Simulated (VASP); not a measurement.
# MoS2 in VASP: a series of runs

One slab, MoS2, is run at these levels: PBE+D3(BJ); tasks: single point.

Everything below comes from runs of VASP 6.6.1. Logs are shortened: lines on timing, memory, paths and dates and some standing lists are left out, and cuts for length are marked.

**1. The slab as given**

The cell holds a slab with vacuum, 3 atoms: a = 3.154 Å, b = 3.154 Å, c = 32.000 Å, α = 90.00°, β = 90.00°, γ = 120.00°.

The cell was built by a generator and needn't be a form met in nature.

**2. Single point, PBE+D3(BJ)**

File INCAR:

```
SYSTEM = MoS2
ALGO = Fast
DIPOL = 0.5 0.5 0.500
EDIFF = 1E-6
ENCUT = 520
GGA = PE
IDIPOL = 3
ISIF = 2
ISMEAR = 0
IVDW = 12
LASPH = .TRUE.
LCHARG = .TRUE.
LDIPOL = .TRUE.
LELF = .TRUE.
LREAL = .FALSE.
LVACPOTAV = .TRUE.
LVHAR = .TRUE.
LWAVE = .FALSE.
NBANDS = 20
NELM = 100
PREC = Accurate
SIGMA = 0.02
```

File KPOINTS:

```
k-points
0
G
  12 12 1
  0 0 0
```

File POSCAR:

```
MoS2
1.0
    3.1539402563      0.0000000000      0.0000000000
   -1.5769701282      2.7313923840      0.0000000000
    0.0000000000      0.0000000000     32.0000000000
Mo S
1 2
Direct
    0.0000000000      0.0000000000      0.5000000000
    0.3333333333      0.6666666667      0.5489836962
    0.3333333333      0.6666666667      0.4510163038
```

Potentials or basis: VASP PAW PBE potentials, release 64 (Mo_sv, S).

On the command line:

```bash
$ cat potpaw_PBE.64/Mo_sv/POTCAR potpaw_PBE.64/S/POTCAR > POTCAR
$ mpirun -np 1 vasp_std > vasp.out
```

OUTCAR:

```text
SYSTEM = MoS2
   EDIFF = 1E-6
   ENCUT = 520
   GGA = PE
   ISIF = 2
   ISMEAR = 0
   IVDW = 12
   LASPH = .TRUE.
   LREAL = .FALSE.
   NELM = 100
   PREC = Accurate
 IVDW          = 12

 ion  position               nearest neighbor table
   1  0.000  0.000  0.500-   2 2.40   3 2.40   2 2.40   3 2.40   2 2.40   3 2.40
   2  0.333  0.667  0.549-   1 2.40   1 2.40   1 2.40
   3  0.333  0.667  0.451-   1 2.40   1 2.40   1 2.40

  LATTYP: Found a hexagonal cell.
 ALAT       =     3.1539402563
 C/A-ratio  =    10.1460387324

  Lattice vectors:

 A1 = (   3.1539402563,   0.0000000000,   0.0000000000)
 A2 = (  -1.5769701282,   2.7313923840,   0.0000000000)
 A3 = (   0.0000000000,   0.0000000000,  32.0000000000)

Analysis of symmetry for initial positions (statically):
=====================================================================
 Subroutine PRICEL returns:
 Original cell was already a primitive cell.

 Routine SETGRP: Setting up the symmetry group for a
 hexagonal supercell.

 Subroutine GETGRP returns: Found 12 space group operations
 (whereof 12 operations were pure point group operations)
 out of a pool of 24 trial point group operations.

The static configuration has the point symmetry D_3h.

Analysis of symmetry for dynamics (positions and initial velocities):
=====================================================================
 Subroutine PRICEL returns:
 Original cell was already a primitive cell.

 Routine SETGRP: Setting up the symmetry group for a
 hexagonal supercell.

 Subroutine GETGRP returns: Found 12 space group operations
 (whereof 12 operations were pure point group operations)
 out of a pool of 24 trial point group operations.

The dynamic configuration has the point symmetry D_3h.

 Subroutine INISYM returns: Found 12 space group operations
 (whereof 12 operations are pure point group operations),
 and found     1 'primitive' translations

----------------------------------------------------------------------------------------

                                     Primitive cell

  volume of cell :     275.6687

  direct lattice vectors                    reciprocal lattice vectors
     3.153940256  0.000000000  0.000000000     0.317063710  0.183056819  0.000000000
    -1.576970128  2.731392384  0.000000000     0.000000000  0.366113637  0.000000000
     0.000000000  0.000000000 32.000000000     0.000000000  0.000000000  0.031250000

  length of vectors
     3.153940256  3.153940256 32.000000000     0.366113637  0.366113637  0.031250000
[... 84 lines left out ...]
   ISYM   =      2    0-nonsym 1-usesym 2-fastsym
   POTIM  = 0.5000    time-step for ionic-motion
   TEBEG  =    0.0;   TEEND  =   0.0 temperature during run
   PSTRESS=    0.0 pullay stress
   NELECT =      26.0000    total number of electrons
   NUPDOWN=      -1.0000    fix difference up-down
   EMIN   =  10.00;   EMAX   =-10.00  energy-range for DOS
   EFERMI =   0.00;   METHOD = LEGACY
   ISMEAR =     0;   SIGMA  =   0.02  broadening in eV -4-tet -1-fermi 0-gaus
   EFERMI_NEDOS =   21; number of points for ismear=-14 and -15
   IALGO  =     68    algorithm
   IMIX   =      4    mixing-type and parameters
     AMIX     =   0.40;   BMIX     =  1.00
     AMIX_MAG =   1.60;   BMIX_MAG =  1.00
  volume/ion in A,a.u.               =      91.89       620.10
  Fermi-wavevector in a.u.,A,eV,Ry     =   0.745195  1.408215  7.555533  0.555316
  Thomas-Fermi vector in A             =   1.840725
   LORBIT       =      0    0 simple, 1 ext, 2 COOP (PROOUT), +10 PAW based schemes
   GGA     = PE    functional components
   LHFCALC =     F    Hartree Fock is set to
   AEXX    =    0.0000 exact exchange contribution
   IVDW    =    12    specifies the selected vdW correction
   LEPSILON=     F    determine dielectric tensor
   LRPA    =     F    only Hartree local field effects (RPA)
 non-spin polarized calculation
 RMM-DIIS sequential band-by-band and
 Gauss-broadening in eV      SIGMA  =   0.02
  energy-cutoff  :      520.00
  volume of cell :      275.67
 maximum number of plane-waves:      7474
 NGX is ok and might be reduce to    24
   NGX = 11   NGY = 11   NGZ =119

 dipolmoment           0.000000      0.000000      0.000000 electrons x Angstroem

 number of electron      26.0000001 magnetization

 dipolmoment           0.000000      0.000000     -0.000000 electrons x Angstroem

 Free energy of the ion-electron system (eV)
  ---------------------------------------------------
  ext. energy  EPLUGINS =         0.00000000
  ---------------------------------------------------
  free energy    TOTEN  =       -21.84369526 eV

  energy without entropy =      -21.84369526  energy(sigma->0) =      -21.84369526

 E-fermi :  -3.3019     XC(G=0):  -2.4449

 val. band max:       -3.4216506232   @ k =   0.3333   0.3333   0.0000
 cond. band min:      -1.6402083649   @ k =   0.3333   0.3333   0.0000
 fundamental gap:      1.7814422582
 Fermi energy:        -3.3019389294

 k-point     1 :       0.0000    0.0000    0.0000
  band No.  band energies     occupation
      1     -64.2567      2.00000
      2     -38.4164      2.00000
      3     -38.1782      2.00000
      4     -38.1782      2.00000
      5     -17.5830      2.00000
      6     -16.2810      2.00000
[... 426 lines left out ...]
     19       4.2042      0.00000
     20       6.2248      0.00000

------------------------ aborting loop because EDIFF is reached ----------------------------------------

 vacuum level on the upper side and lower side of the slab       (xc-potential included)        -0.136        -0.136

 Edisp (eV)   -0.95743

 E8    (eV) :    -0.4144

  FORCE on cell =-STRESS in cart. coord.  units (eV):
  Direction    XX          YY          ZZ          XY          YZ          ZX
  --------------------------------------------------------------------------------------
  -------------------------------------------------------------------------------------
  Total      -0.03635    -0.03635    -0.06348     0.00000     0.00000     0.00000
  in kB      -0.21124    -0.21124    -0.36893     0.00000     0.00000     0.00000
  external pressure =       -0.26 kB  Pullay stress =        0.00 kB

 VOLUME and BASIS-vectors are now :
 -----------------------------------------------------------------------------
  energy-cutoff  :      520.00
  volume of cell :      275.67
      direct lattice vectors                 reciprocal lattice vectors
     3.153940256  0.000000000  0.000000000     0.317063710  0.183056819  0.000000000
    -1.576970128  2.731392384  0.000000000     0.000000000  0.366113637  0.000000000
     0.000000000  0.000000000 32.000000000     0.000000000  0.000000000  0.031250000

 POSITION                                       TOTAL-FORCE (eV/Angst)
 -----------------------------------------------------------------------------------
      0.00000      0.00000     16.00000         0.000000      0.000000      0.000000
     -0.00000      1.82093     17.56748        -0.000000      0.000000     -0.012797
     -0.00000      1.82093     14.43252         0.000000     -0.000000      0.012797
 -----------------------------------------------------------------------------------
    total drift:                                0.000000     -0.000000     -0.000000

  FREE ENERGIE OF THE ION-ELECTRON SYSTEM (eV)
  ---------------------------------------------------
  free  energy   TOTEN  =       -22.8011272070 eV

  energy  without entropy=      -22.8011272070  energy(sigma->0) =      -22.80112721

 vacuum level on the upper side and lower side of the slab         2.471         2.471
```

OSZICAR:

```text
N       E                     dE             d eps       ncg     rms          rms(c)
DAV:   1     0.153805367544E+03    0.15381E+03   -0.12663E+04  1064   0.969E+02
DAV:   2    -0.940060151077E+01   -0.16321E+03   -0.15835E+03  1068   0.207E+02
DAV:   3    -0.231517095906E+02   -0.13751E+02   -0.13678E+02  1048   0.552E+01
[... 13 lines left out ...]
RMM:  17    -0.218436385454E+02   -0.29940E-04   -0.47791E-06   779   0.832E-03    0.285E-03
RMM:  18    -0.218436851241E+02   -0.46579E-04   -0.30749E-06   743   0.669E-03    0.383E-03
RMM:  19    -0.218436882079E+02   -0.30838E-05   -0.47153E-07   568   0.304E-03    0.201E-03
RMM:  20    -0.218436949686E+02   -0.67607E-05   -0.26386E-07   522   0.197E-03    0.882E-04
RMM:  21    -0.218436952580E+02   -0.28940E-06   -0.41525E-08   362   0.120E-03
   1 F= -.22801127E+02 E0= -.22801127E+02  d E =-.432073E-19
```

It took 2.9 min on 1 thread of Intel Xeon Platinum 8259CL at 2.50GHz (Skylake/Cascade Lake), shared host; peak memory 0.42 GiB.

Results:

```yaml
Free_energy: -22.8011 eV
Largest_force: 0.013 eV/Å
Band_gap_on_the_k_mesh: 1.78 eV, direct
Dispersion_energy_per_atom: -0.319 eV
Ionisation_potential_of_the_upper_face: 5.89 eV
```

Forces on the atoms (eV/Å):
```
Mo   0.000  0.000  0.000
S    0.000  0.000 -0.013
S    0.000  0.000  0.013
```

Expect the measured gap to be larger: semilocal functionals such as PBE lack the derivative discontinuity.

**3. Single point, PBE+D3(BJ)**

File INCAR:

```
ALGO = Normal
DIPOL = 0.5 0.5 0.500
EDIFF = 1E-6
ENCUT = 520
GGA = PE
IDIPOL = 3
ISIF = 2
ISMEAR = 0
IVDW = 12
LASPH = True
LCHARG = False
LDIPOL = True
LREAL = False
LWAVE = False
NBANDS = 20
NELM = 100
PREC = Accurate
SIGMA = 0.02
```

File KPOINTS:

```
k-points
0
Gamma
  12 12 1
```

POSCAR is that of step 2.

Potentials or basis: VASP PAW PBE potentials, release 64 (Mo_sv, S).

On the command line:

```bash
$ cat potpaw_PBE.64/Mo_sv/POTCAR potpaw_PBE.64/S/POTCAR > POTCAR
$ mpirun -np 1 vasp_std > vasp.out
```

It took 3 min on 1 thread of Intel Xeon Platinum 8259CL at 2.50GHz (Skylake/Cascade Lake), shared host; peak memory 0.41 GiB.

Results (log left out):

```
Free energy                : -22.8011 eV
Largest force              : 0.013 eV/Å
Band gap on the k mesh     : 1.78 eV, direct
Dispersion energy per atom : -0.319 eV
```

Forces in eV/Å, atoms in the order of the input:
```
Mo   0.000  0.000  0.000
S    0.000  0.000 -0.013
S    0.000  0.000  0.013
```

Levels at points of the mesh, in eV from the valence-band top:
```tsv
k point	band 10	band 11	band 12	band 13	band 14	band 15	band 16	band 17
(0.00, 0.00, 0.00)	-1.86	-1.45	-1.45	-0.09	2.84	2.84	3.07	3.07
(0.50, 0.00, 0.00)	-3.15	-1.95	-0.91	-0.65	2.35	2.85	3.92	4.38
```

**4. Single point, PBE+D3(BJ) (the clean substrate in the cell of the map)**

File INCAR:

```
PREC = Accurate
ENCUT = 520
EDIFF = 1E-7
ISMEAR = 0
SIGMA = 0.05
LREAL = F
LASPH = T
NELM = 100
ALGO = Normal
ISIF = 2
LWAVE = F
LCHARG = T
LDIPOL = T
IDIPOL = 3
DIPOL = 0.5 0.5 0.299
GGA = PE
IVDW = 12
LELF = T
LVHAR = T
LVACPOTAV = T
NBANDS = 20
```

File KPOINTS:

```
Automatic mesh
0
Gamma
  9 9 1
```

File POSCAR:

```
MoS2
1.0
    3.1539402563      0.0000000000      0.0000000000
   -1.5769701282      2.7313923840      0.0000000000
    0.0000000000      0.0000000000     18.6349565568
Mo S
1 2
Direct
    0.0000000000      0.0000000000      0.2987652942
    0.3333333333      0.6666666667      0.3828802356
    0.3333333333      0.6666666667      0.2146503528
```

On the command line:

```bash
$ cat potpaw_PBE.64/Mo_sv/POTCAR potpaw_PBE.64/S/POTCAR > POTCAR
$ mpirun -np 1 vasp_std > vasp.out
```

Run time: 74 s. Hardware: 1 thread of Intel Xeon Platinum 8259CL at 2.50GHz (Skylake/Cascade Lake), shared host; peak memory 0.27 GiB.

It converged, with:

| Property | Result |
| --- | --- |
| Free energy | -22.8028 eV |
| Largest force | 0.012 eV/Å |
| Band gap on the k mesh | 1.78 eV, direct |
| Dispersion energy per atom | -0.320 eV |
| Ionisation potential of the upper face | 5.89 eV |

Forces in eV/Å, atoms in the order of the input:
```
Mo   0.000  0.000  0.000
S    0.000  0.000 -0.012
S    0.000  0.000  0.012
```

Levels at points of the mesh, in eV from the valence-band top:
| k point | band 9 | band 10 | band 11 | band 12 | band 13 | band 14 | band 15 | band 16 | band 17 | band 18 |
| --- | --- | --- | --- | --- | --- | --- | --- | --- | --- | --- |
| (0.00, 0.00, 0.00) | -2.57 | -1.86 | -1.45 | -1.45 | -0.09 | 2.84 | 2.84 | 3.07 | 3.07 | 5.36 |
